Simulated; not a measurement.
## Polymorphs of Sn4Ge3Te

All numbers below come from DFT PBE, scalar-relativistic, plane waves, PAW. All cells share a 420 eV cutoff and Γ-centred k meshes spaced at most about 0.3 Å⁻¹ (about 0.25 or finer for metals, 2π included). No spin polarisation.

The zero of energy is the elements' standard structures at the same level; no fitted shifts are applied. The references include grey tin.

Temperature and zero-point effects are left out. Only the structures computed here compete, so a lower one can exist. The k mesh leaves some 4 meV/atom of noise in the energy of each metallic cell. Spin–orbit coupling, which can matter for Te, is left out. The reference form of Te is held partly by dispersion forces, which this level lacks.

Invented guesses were relaxed alike, and ends that match in structure were merged. ΔE counts from the first row. Coordination counts Ge or Te atoms around Sn (for each partner element, those within 1.25 times its shortest distance or 1.15 times the sum of covalent radii, where it is the nearest in units of that sum or under 1.3). The ends were matched against large subsets of the Crystallography Open Database and the Materials Project, so a missing match doesn't prove that a structure is unreported.

| # | reached from | type and space group | atoms | Å³/atom | coordination | ΔE (meV/atom) | gap on mesh (eV) | in databases |
| --- | --- | --- | --- | --- | --- | --- | --- | --- |
| 1 | CaCd3O4 type (Cmmm) | Cmmm (No. 65) | 8 | 26.1 | Sn 6 | 0 | 0.00 | no match |
| 2 | Zn3CdS4 type (P-43m) | P-43m (No. 215) | 8 | 33.7 | Sn 4 | 6 | 0.00 | no match |
| 3 | a cell proposed by chemical analogy | P4/mmm (No. 123) | 8 | 26.4 | Sn 6 | 15 | 0.00 | no match |
| 4 | a cell proposed by chemical analogy | I-42m (No. 121) | 8 | 33.7 | Sn 4 | 21 | 0.00 | no match |
| 5 | Mg4Te3Se type (P-4m2) | P-4m2 (No. 115) | 8 | 33.5 | Sn 4 | 23 | 0.00 | no match |
| 6 | BaSr3O4 type (Pm-3m) | Pm-3m (No. 221) | 8 | 26.5 | Sn 6 | 34 | 0.00 | no match |

The lowest: Space group Cmmm (No. 65), orthorhombic, a = 8.501 Å, b = 11.862 Å, c = 4.145 Å. Sn on a site of symmetry m2m is surrounded by 5 Ge at 2.85–2.97 Å and 1 Te at 3.08 Å; Sn on a site of symmetry 2mm has 4 Ge at 2.84–2.97 Å and 2 Te at 3.11 Å; around Ge on a site of symmetry 2/m lie 6 Sn at 2.97 Å; Ge on a site of symmetry mmm is surrounded by 6 Sn at 2.84–2.85 Å; Te is surrounded by 6 Sn at 3.08–3.11 Å. Its energy over the elements is +0.09 eV/atom. The separate elements lie lower, so it is unstable against them. An observed structure of this formula, if there is one, may be missing.

```
Sn Ge Te
1.0
     4.25055   -5.93090    0.00000
     4.25055    5.93090    0.00000
     0.00000    0.00000    4.14545
Sn Ge Te
4 3 1
Cartesian
  4.2505 3.0778 0.0000
  6.5625 0.0000 2.0727
  1.9386 0.0000 2.0727
  4.2505 -3.0778 0.0000
  2.1253 2.9654 2.0727
  2.1253 -2.9654 2.0727
  0.0000 0.0000 0.0000
  4.2505 0.0000 0.0000
```

The second: Space group P-43m (No. 215), cubic, a = 6.463 Å. Sn has 3 Ge at 2.73 Å and 1 Te at 3.02 Å; Ge is surrounded by 4 Sn at 2.73 Å; around Te lie 4 Sn at 3.02 Å. Counting Ge or Te atoms around Sn, the first has Sn 6 and the second has Sn 4. Cells relaxed within their symmetry can be saddle points. Some types were kept out of the candidates beforehand, so the set may lack a known form.
